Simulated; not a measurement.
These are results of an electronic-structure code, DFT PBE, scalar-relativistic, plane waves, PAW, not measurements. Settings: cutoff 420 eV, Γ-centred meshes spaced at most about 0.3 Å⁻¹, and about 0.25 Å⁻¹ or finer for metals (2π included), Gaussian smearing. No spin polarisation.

Temperature and zero-point effects are left out.

Two forms of TaTl6 were relaxed alike.

A.

```xyz
7
Lattice="-4.2089 4.2089 4.2089 4.2089 -4.2089 4.2089 4.2089 4.2089 -4.2089" Properties=species:S:1:pos:R:3 pbc="T T T"
Ta    0.0000    0.0000    0.0000
Tl    2.1044    4.2089    0.0000
Tl    2.1044    0.0000    4.2089
Tl    0.0000    2.1044    4.2089
Tl    4.2089    2.1044    0.0000
Tl    4.2089    0.0000    2.1044
Tl    0.0000    4.2089    2.1044
```

B.

```xyz
7
Lattice="-4.1978 4.1978 4.1978 4.1978 -4.1978 4.1978 4.1978 4.1978 -4.1978" Properties=species:S:1:pos:R:3 pbc="T T T"
Ta    0.0000    0.0000    0.0000
Tl    0.0000    0.0000    5.6520
Tl    0.0000    0.0000    2.7436
Tl    2.7436    0.0000    0.0000
Tl    5.6520    0.0000    0.0000
Tl    0.0000    5.6520    0.0000
Tl    0.0000    2.7436    0.0000
```

Question: Which form is favoured at zero pressure, and by what margin per atom?

Answer: B is lower, by 0.83 eV/atom. A has space group Im-3m (No. 229), 42.6 Å³/atom and no gap on its mesh; B has space group Im-3m (No. 229), 42.3 Å³/atom and no gap. Counting all near atoms (those within 1.25 times the shortest distance at each site), A has Ta 24, Tl 4 and B has Ta 6, Tl 2. Even the lower one lies +0.59 eV/atom against the reference forms of the elements (uncorrected), so neither is stable at this level. In A, around Ta lie 24 Tl at 4.71 Å (long against the sum of covalent radii); Tl has 4 Tl at 2.98 Å, 2 Tl at 4.21 Å and 4 Ta at 4.71 Å. In B, Ta is surrounded by 6 Tl at 2.74 Å; Tl has 1 Ta at 2.74 Å and 1 Tl at 2.91 Å. Both come from invented guesses.

These runs have no spin–orbit coupling, which can matter for Ta and Tl. Cells relaxed within their symmetry can be saddle points.
